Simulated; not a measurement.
All numbers below come from an electronic-structure code, DFT PBE, scalar-relativistic, plane waves, PAW. All cells share a 420 eV cutoff and Γ-centred k meshes spaced at most about 0.3 Å⁻¹ (about 0.25 or finer for metals, 2π included). No spin polarisation.

All energies are static (0 K, no zero-point motion).

**Question.** Order these relaxed structures of Si₃Mo by energy, lowest first, with the energy over the lowest of them.
A. Space group P4/mmm (No. 123), tetragonal, a = 4.190 Å, c = 3.184 Å. Si on a site of symmetry 4/mmm is surrounded by 8 Si at 2.63 Å, 4 Mo at 2.96 Å and 2 Si at 3.18 Å; Si on a site of symmetry mmm is surrounded by 4 Mo at 2.63 Å, 4 Si at 2.63 Å, 4 Si at 2.96 Å and 2 Si at 3.18 Å; Mo is surrounded by 8 Si at 2.63 Å, 4 Si at 2.96 Å and 2 Mo at 3.18 Å.
B. Space group Pm-3n (No. 223), cubic, a = 4.812 Å. Around Si lie 2 Si at 2.41 Å, 4 Mo at 2.69 Å and 8 Si at 2.95 Å; around Mo lie 12 Si at 2.69 Å.
C. Space group Cmc2_1 (No. 36), orthorhombic, a = 7.821 Å, b = 5.010 Å, c = 5.899 Å. Si on a site of symmetry m has 4 Si at 2.54–2.67 Å, 3 Mo at 2.55–2.70 Å, 2 Si at 2.82 Å and 4 Si at 3.12–3.27 Å; around Si on a site of symmetry 1 lie 3 Mo at 2.54–2.64 Å, 4 Si at 2.54–2.67 Å, 1 Si at 2.82 Å, 2 Si at 3.02 Å and 2 Si at 3.27–3.39 Å; around Mo lie 9 Si at 2.54–2.70 Å.

**Answer.** C (0 meV/atom), B (92 meV/atom), A (300 meV/atom). Forms: C Cmc2_1; B A15 type, Pm-3n; A P4/mmm. Counting Si atoms around Mo (those within 1.25 times the shortest such distance or 1.15 times the sum of covalent radii; a plus sign parts nearer from farther groups): C has Mo 9; B has Mo 12; A has Mo 8+4. C holds Si–Si bonds in all directions (shortest 2.54 Å); B holds Si–Si chains (shortest 2.41 Å) (bonds between like non-metal atoms; other contacts aren't counted). Origin: A and B, invented; C, invented, then shaken at random and relaxed again.

Cells relaxed within their symmetry can be saddle points. Some structure types and database cells were kept out of the candidates from the start, so a known form may be missing.
